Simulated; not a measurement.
This run works on a generated trial structure, not on a known crystal.

Input and command of a plane-wave DFT calculation:

```yaml
crystal:
  lattice:
    - [3.0992735302, -2.0445677891, -0.0398034896]
    - [3.0992735302, 2.0445677891, -0.0398034896]
    - [-1.6524842196, 0.0, 6.3995318507]
  atoms:
    - { symbol: Tb, position: [0.8108789605, 0.1891210395, 0.75] }
    - { symbol: Tb, position: [0.1891210395, 0.8108789605, 0.25] }
    - { symbol: C, position: [0.1704107515, 0.4255496898, 0.5536834294] }
    - { symbol: C, position: [0.5744503102, 0.8295892485, 0.9463165706] }
    - { symbol: C, position: [0.8295892485, 0.5744503102, 0.4463165706] }
    - { symbol: C, position: [0.4255496898, 0.1704107515, 0.0536834294] }
basis:
  ecutwfc: 690
kpoints:
  mp_grid: { grid: [10, 10, 6] }
hamiltonian:
  xc: pbe
  pseudopotentials:
    kind: paw
    paw: { Tb: "pseudopotentials/pbe/nc/lanthanide_3plus/Tb.nc.paw" }
scf:
  occupations: { method: gaussian, width: 0.1 }
output:
  forces: true
  stress: true
  eigenvalues: true
relax:
  adjacent_minimum: "off"
  f_tol: 0.01
  max_steps: 30
  cell: { stress_tol: 0.1, fix: [volume] }
```

```bash
dft run input.yaml --threads 1 --pin off --max-ram 2816MiB --backend cpu --events-out ev --progress --plain --runs-dir out
```

Processor: Arm Neoverse V2, 1 thread, on a host shared with other jobs.

**Question.** Estimate time, memory and problem size.

**Answer.** About 3.1 min, peak memory 0.75 GiB. It solves 25 bands at 172 k points (after reduction by symmetry) with about 3309 plane waves, in 25 SCF iterations over 5 ionic steps.

With its 4f electrons in the core of a norm-conserving potential, the lanthanide is trivalent by construction, without f bands, f moments or other valences.
